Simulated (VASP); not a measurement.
# Ir (R-3m) in VASP: notebook, part 2 of 2

VASP 6.6.1.

## Step 4: Relaxation of cell and atoms, r2SCAN

The input, POSCAR:

```
Ir
1.0
    1.6699399464      0.9641402776      3.0967034164
   -1.6699399464      0.9641402776      3.0967034164
    0.0000000000     -1.9282805552      3.0967034164
Ir
2
Direct
    0.2275400000      0.2275400000      0.2275400000
    0.7724600000      0.7724600000      0.7724600000
```

The input, INCAR.step1:

```
PREC = Accurate
ENCUT = 600
ISMEAR = 0
SIGMA = 0.1
LREAL = False
LASPH = True
NELM = 80
GGA = PE
ALGO = Normal
EDIFF = 1E-4
LWAVE = True
LCHARG = False
```

The input, INCAR.step2:

```
PREC = Accurate
ENCUT = 600
EDIFF = 1E-7
ISMEAR = 0
SIGMA = 0.1
LREAL = False
LASPH = True
NELM = 80
ALGO = Normal
ISIF = 3
LWAVE = False
LCHARG = False
METAGGA = R2SCAN
LMIXTAU = True
IBRION = 2
NSW = 90
EDIFFG = -0.04
ISTART = 1
```

The input, KPOINTS:

```
Automatic mesh
0
Gamma
  6 6 6
```

On the command line:

```console
$ cat potpaw_PBE.64/Ir/POTCAR > POTCAR
$ cp INCAR.step1 INCAR
$ mpirun -np 1 vasp_std > vasp.out
$ cp INCAR.step2 INCAR
$ mpirun -np 1 vasp_std > vasp.out
```

Wall time 7.5 min (1 thread of Intel Xeon 6975P-C (Granite Rapids), shared host); peak memory 0.19 GiB.

Results (log left out):

| Property | Result |
| --- | --- |
| Free energy | -102.6407 eV |
| Relaxed volume | 16.77 Å³/atom |
| Relaxed cell | a = 3.667 Å, b = 3.667 Å, c = 3.667 Å, α = 58.34°, β = 58.34°, γ = 58.34° |
| Space group after relaxing (to 0.05 Å) | R-3m (No. 166) |
| Energy gained by relaxing | 777.7 meV/atom |
| Ionic steps | 13 |
| Pressure after relaxing | 0.2 GPa |
| Band gap on the k mesh | none (metal or under the smearing width) |

Forces on the atoms (eV/Å):
```
Ir   0.000  0.000  0.002
Ir   0.000  0.000 -0.002
```

Stress tensor (GPa, compression positive):
```
0.25 0.00 0.00
0.00 0.25 0.00
0.00 0.00 0.00
```

Step by step:
```
step  energy change (eV)  largest force (eV/Å)  pressure (GPa)  volume (Å³)
   1              0.0000                5.9441           68.87        29.92
   2              4.9080                1.1325          -29.37        66.94
   3              1.3627                0.3671          -37.64        49.72
   4             -0.6806                0.5699          -31.02        40.89
   5             -1.3900                0.9909           -5.08        35.13
   6             -1.3905                1.0503           -3.74        34.95
   7             -1.5224                0.7364            2.23        33.53
   8             -1.5356                0.5629            4.96        33.08
   9             -1.5202                0.2859           -7.73        34.56
  10             -1.5549                0.0434           -0.69        33.66
  11             -1.5549                0.0514           -0.59        33.64
  12             -1.5554                0.0116            0.41        33.50
  13             -1.5554                0.0022            0.17        33.53
```

Final structure:
```yaml
crystal:
  lattice:
    - [1.78715, 1.03181, 3.03082]
    - [-1.78715, 1.03181, 3.03082]
    - [0.00000, -2.06362, 3.03082]
  atoms:
    - { symbol: Ir, position: [0.24472, 0.24472, 0.24472] }
    - { symbol: Ir, position: [0.75528, 0.75528, 0.75528] }
```

Levels at points of the mesh, in eV from the Fermi level:
```tsv
k point	band 5	band 6	band 7	band 8	band 9	band 10	band 11	band 12	band 13
(0.00, 0.00, 0.00)	-5.33	-5.33	1.31	1.34	1.34	3.72	3.72	10.03	10.94
(0.50, 0.00, 0.00)	-3.14	-3.10	-2.25	-1.80	-1.24	-1.20	-0.16	0.02	13.48
(0.50, 0.50, 0.00)	-1.56	-1.48	-1.02	-0.94	-0.73	1.58	3.53	4.61	6.29
(0.50, 0.50, 0.50)	-3.02	-3.02	-1.86	-1.86	-1.37	-1.37	-0.79	-0.11	14.51
```

Caveat: the k mesh is coarse (spacing up to 0.38 Å⁻¹), so the values aren't converged; the PAW data sets were made with another functional, which shifts forces and pressure a little.

## Step 5: Single point, r2SCAN

This run uses another cell than the first one: it holds 3 atoms, not 2.

The input, POSCAR:

```
Ir
1.0
    3.5455382034      0.0000000000      0.0000000000
   -1.7727691017      3.0705261543      0.0000000000
    0.0000000000      0.0000000000      4.0225317782
Ir
3
Direct
    0.2254000000      0.0000000000      0.3333333333
    0.0000000000      0.2254000000      0.6666666667
    0.7746000000      0.7746000000      0.0000000000
```

The input, INCAR.step1:

```
SYSTEM = Ir
PREC     = Accurate       ! precision mode
ENCUT    = 520            ! plane-wave cutoff, eV
ISMEAR   = 0              ! smearing method
SIGMA    = 0.1            ! smearing width, eV
LREAL    = .False.        ! projectors in reciprocal space
LASPH    = .True.         ! aspherical terms in the spheres
NELM     = 100            ! most SCF steps
NBANDS   = 20             ! bands
GGA      = PE             ! functional
ALGO     = Normal         ! electronic algorithm
EDIFF    = 1E-4           ! SCF threshold, eV
LWAVE    = .True.         ! write WAVECAR
LCHARG   = .False.        ! write CHGCAR
```

The input, INCAR.step2:

```
SYSTEM = Ir
PREC     = Accurate       ! precision mode
ENCUT    = 520            ! plane-wave cutoff, eV
EDIFF    = 1E-6           ! SCF threshold, eV
ISMEAR   = 0              ! smearing method
SIGMA    = 0.1            ! smearing width, eV
LREAL    = .False.        ! projectors in reciprocal space
LASPH    = .True.         ! aspherical terms in the spheres
NELM     = 100            ! most SCF steps
ALGO     = Normal         ! electronic algorithm
ISIF     = 2              ! what is computed and relaxed
LWAVE    = .False.        ! write WAVECAR
LCHARG   = .False.        ! write CHGCAR
METAGGA  = R2SCAN         ! meta-GGA
LMIXTAU  = .True.       
NBANDS   = 20             ! bands
ISTART   = 1
```

The input, KPOINTS:

```
Automatic mesh
0
Gamma
  6 6 4
  0 0 0
```

On the command line:

```console
$ cat potpaw_PBE.64/Ir/POTCAR > POTCAR
$ cp INCAR.step1 INCAR
$ mpirun -np 1 vasp_std > vasp.out
$ cp INCAR.step2 INCAR
$ mpirun -np 1 vasp_std > vasp.out
```

Wall time 53 s (1 thread of AMD EPYC 9R45 (Zen 5), shared host); peak memory 0.14 GiB.

It converged, with:

| Quantity | Value |
| --- | --- |
| Free energy | -143.4389 eV |
| Pressure | 157.9 GPa |
| Largest force | 23.810 eV/Å |
| Band gap on the k mesh | none (metal or under the smearing width) |

Forces in eV/Å, atoms in the order of the input:
```
Ir   23.810   0.000   0.000
Ir  -11.905  20.620   0.000
Ir  -11.905 -20.620   0.000
```

Stress tensor (GPa, compression positive):
```
116.02   0.00   0.00
  0.00 116.02   0.00
  0.00   0.00 241.58
```

Levels at points of the mesh, in eV from the Fermi level:
| k point | band 10 | band 11 | band 12 | band 13 | band 14 | band 15 | band 16 | band 17 |
| --- | --- | --- | --- | --- | --- | --- | --- | --- |
| (0.00, 0.00, 0.00) | -3.51 | -2.37 | -2.37 | 0.97 | 0.97 | 2.07 | 2.24 | 4.93 |
| (0.50, 0.00, 0.00) | -3.07 | -2.59 | -2.43 | -1.56 | -0.45 | -0.02 | 1.29 | 2.69 |
| (0.00, 0.00, 0.50) | -4.31 | -2.66 | -2.66 | 0.14 | 0.14 | 1.92 | 3.58 | 3.58 |
| (0.50, 0.00, 0.50) | -3.41 | -3.29 | -2.25 | -0.84 | -0.73 | 1.12 | 1.19 | 2.34 |

Caveat: the k mesh is coarse (spacing up to 0.39 Å⁻¹), so the values aren't converged; the pressure on the cell as given is tens of GPa; the PAW data sets were made with another functional, which shifts forces and pressure a little. Spin-orbit coupling is left out, which matters for the levels of Ir.

## Step 6: The runs side by side

```tsv
task	cell	k mesh	cutoff (eV)	mesh quality	gap on the mesh (eV)	pressure (GPa)	largest force (eV/Å)
single point	R-3m, 14.96 Å³/atom	6 × 6 × 6	520	coarse	none	68.8	5.94
single point	R-3m, 16.69 Å³/atom	6 × 6 × 6	520	not flagged	none	1.5	0.05
relaxation of cell and atoms	relaxed	6 × 6 × 6	600	coarse	none	0.2	-
single point	P3_121, 14.6 Å³/atom	6 × 6 × 4	520	coarse	none	157.9	23.81
```

Alike in all rows: level r2SCAN; potentials or basis VASP PAW PBE potentials, release 64 (Ir); no spin polarisation; smearing gaussian 0.1 eV.

Caveats: some runs use coarse meshes; the PAW data sets were made with another functional, which shifts forces and pressure a little; the pressure on the cell as given is tens of GPa (some runs).

Absolute energies hang on the potentials; compare differences alone.
